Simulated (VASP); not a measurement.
Input of a VASP 6.6.1 run:

The input POSCAR:

```
InP                                     
1.0
    4.0937264739      0.0000000000      0.0000000000
    0.0000000000      5.7894035000      0.0000000000
    0.0000000000      0.0000000000      4.1464125766
  In              P             
     2     2
Direct
     0.0000000000000000    0.0010590444222253    0.0000000000000000
     0.5000000000000000    0.5010590444222253    0.5000000000000000
     0.0000000000000000    0.2489409555777747    0.5000000000000000
     0.5000000000000000    0.7489409555777747    0.0000000000000000
```

The input INCAR.step1:

```
SYSTEM = InP
PREC     = Accurate       ! precision mode
ENCUT    = 520            ! plane-wave cutoff, eV
EDIFF    = 1E-7           ! SCF threshold, eV
ISMEAR   = 0              ! smearing method
SIGMA    = 0.02           ! smearing width, eV
LREAL    = .FALSE.        ! projectors in reciprocal space
LASPH    = .TRUE.         ! aspherical terms in the spheres
NELM     = 60             ! most SCF steps
ALGO     = Fast           ! electronic algorithm
ISIF     = 2              ! what is computed and relaxed
LWAVE    = .FALSE.        ! write WAVECAR
LCHARG   = .TRUE.         ! write CHGCAR
GGA      = CA             ! functional
```

File KPOINTS.step1:

```
Automatic mesh
0
G
  7 5 7
  0 0 0
```

The input INCAR.step2:

```
SYSTEM = InP
PREC     = Accurate       ! precision mode
ENCUT    = 520            ! plane-wave cutoff, eV
EDIFF    = 1E-7           ! SCF threshold, eV
ISMEAR   = 0              ! smearing method
SIGMA    = 0.05           ! smearing width, eV
LREAL    = .FALSE.        ! projectors in reciprocal space
LASPH    = .TRUE.         ! aspherical terms in the spheres
NELM     = 60             ! most SCF steps
ALGO     = Fast           ! electronic algorithm
ISIF     = 2              ! what is computed and relaxed
LWAVE    = .FALSE.        ! write WAVECAR
LCHARG   = .FALSE.        ! write CHGCAR
GGA      = CA             ! functional
ICHARG   = 11             ! starting density
```

Contents of KPOINTS.step2:

```
path GXSYGZURTZ,YT,UX,SR
20
line-mode
reciprocal
 0.0000000000  0.0000000000  0.0000000000  G
-0.5000000000  0.0000000000  0.0000000000  X

-0.5000000000  0.0000000000  0.0000000000  X
-0.5000000000  0.0000000000 -0.5000000000  S

-0.5000000000  0.0000000000 -0.5000000000  S
 0.0000000000  0.0000000000 -0.5000000000  Y

 0.0000000000  0.0000000000 -0.5000000000  Y
 0.0000000000  0.0000000000  0.0000000000  G

 0.0000000000  0.0000000000  0.0000000000  G
 0.0000000000 -0.5000000000  0.0000000000  Z

 0.0000000000 -0.5000000000  0.0000000000  Z
-0.5000000000 -0.5000000000  0.0000000000  U

-0.5000000000 -0.5000000000  0.0000000000  U
-0.5000000000 -0.5000000000 -0.5000000000  R

-0.5000000000 -0.5000000000 -0.5000000000  R
 0.0000000000 -0.5000000000 -0.5000000000  T

 0.0000000000 -0.5000000000 -0.5000000000  T
 0.0000000000 -0.5000000000  0.0000000000  Z

 0.0000000000  0.0000000000 -0.5000000000  Y
 0.0000000000 -0.5000000000 -0.5000000000  T

-0.5000000000 -0.5000000000  0.0000000000  U
-0.5000000000  0.0000000000  0.0000000000  X

-0.5000000000  0.0000000000 -0.5000000000  S
-0.5000000000 -0.5000000000 -0.5000000000  R
```

Potentials or basis: VASP PAW LDA potentials, release 64 (In_d, P).

Launch:

```bash
$ cat potpaw_LDA.64/In_d/POTCAR potpaw_LDA.64/P/POTCAR > POTCAR
$ cp INCAR.step1 INCAR
$ cp KPOINTS.step1 KPOINTS
$ mpirun -np 1 vasp_std > vasp.out
$ cp INCAR.step2 INCAR
$ cp KPOINTS.step2 KPOINTS
$ mpirun -np 1 vasp_std > vasp.out
```

Task: What does it give for the band gap on the k mesh?

Result: 0.61 eV.

Task: Predict the band gap along the path.

Result: 0.61 eV.

Levels at the corners of the path, in eV from the valence-band top:
| point | band 14 | band 15 | band 16 | band 17 | band 18 | band 19 | band 20 | band 21 | band 22 |
| --- | --- | --- | --- | --- | --- | --- | --- | --- | --- |
| Γ | -2.57 | -2.43 | -0.08 | -0.01 | 0.00 | 0.61 | 1.48 | 2.07 | 3.88 |
| X | -4.94 | -2.99 | -2.99 | -1.19 | -1.19 | 2.79 | 2.79 | 4.91 | 4.93 |
| X | -4.94 | -2.99 | -2.99 | -1.19 | -1.19 | 2.79 | 2.79 | 4.92 | 5.02 |
| S | -6.01 | -2.46 | -2.46 | -2.46 | -2.46 | 1.54 | 1.54 | 2.11 | 2.11 |
| S | -6.01 | -2.46 | -2.46 | -2.46 | -2.46 | 1.54 | 1.54 | 2.11 | 2.11 |
| Y | -4.96 | -3.01 | -3.01 | -1.09 | -1.09 | 2.95 | 2.95 | 4.94 | 4.95 |
| Y | -4.96 | -3.01 | -3.01 | -1.09 | -1.09 | 2.95 | 2.95 | 4.94 | 4.95 |
| Γ | -2.57 | -2.43 | -0.08 | -0.01 | 0.00 | 0.61 | 1.48 | 2.07 | 3.94 |
| Γ | -2.57 | -2.43 | -0.08 | -0.01 | 0.00 | 0.61 | 1.48 | 2.07 | 3.89 |
| Z | -3.43 | -1.60 | -1.60 | -1.48 | -1.48 | 2.24 | 2.24 | 3.04 | 3.04 |
| Z | -3.43 | -1.60 | -1.60 | -1.48 | -1.48 | 2.24 | 2.24 | 3.04 | 3.04 |
| U | -5.97 | -1.13 | -1.13 | -1.04 | -1.04 | 1.30 | 1.30 | 4.61 | 4.66 |
| U | -5.97 | -1.13 | -1.13 | -1.04 | -1.04 | 1.30 | 1.30 | 4.61 | 4.63 |
| R | -5.85 | -3.14 | -3.14 | -3.12 | -3.12 | 4.18 | 4.18 | 4.38 | 4.38 |
| R | -5.85 | -3.14 | -3.14 | -3.12 | -3.12 | 4.18 | 4.18 | 4.38 | 4.38 |
| T | -6.01 | -1.03 | -1.03 | -1.03 | -1.03 | 1.41 | 1.41 | 4.70 | 4.71 |
| T | -6.01 | -1.03 | -1.03 | -1.03 | -1.03 | 1.41 | 1.41 | 4.70 | 4.72 |
| Z | -3.43 | -1.60 | -1.60 | -1.48 | -1.48 | 2.24 | 2.24 | 3.04 | 3.04 |
| Y | -4.96 | -3.01 | -3.01 | -1.09 | -1.09 | 2.95 | 2.95 | 4.94 | 4.94 |
| T | -6.01 | -1.03 | -1.03 | -1.03 | -1.03 | 1.41 | 1.41 | 4.70 | 4.72 |
| U | -5.97 | -1.13 | -1.13 | -1.04 | -1.04 | 1.30 | 1.30 | 4.61 | 4.67 |
| X | -4.94 | -2.99 | -2.99 | -1.19 | -1.19 | 2.79 | 2.79 | 4.92 | 4.94 |
| S | -6.01 | -2.46 | -2.46 | -2.46 | -2.46 | 1.54 | 1.54 | 2.11 | 2.11 |
| R | -5.85 | -3.14 | -3.14 | -3.12 | -3.12 | 4.18 | 4.18 | 4.38 | 4.38 |

Caveat: the log is that of the step along the path at fixed density, whose energy, stress, charges and moments have no meaning; spin-orbit coupling is left out, which moves the levels of the heavy elements.

The LDA band structure behind this (4 atoms in its input) took 8.1 min on one MPI rank of Intel Xeon Platinum 8259CL (Skylake/Cascade Lake). The host was shared with other jobs.
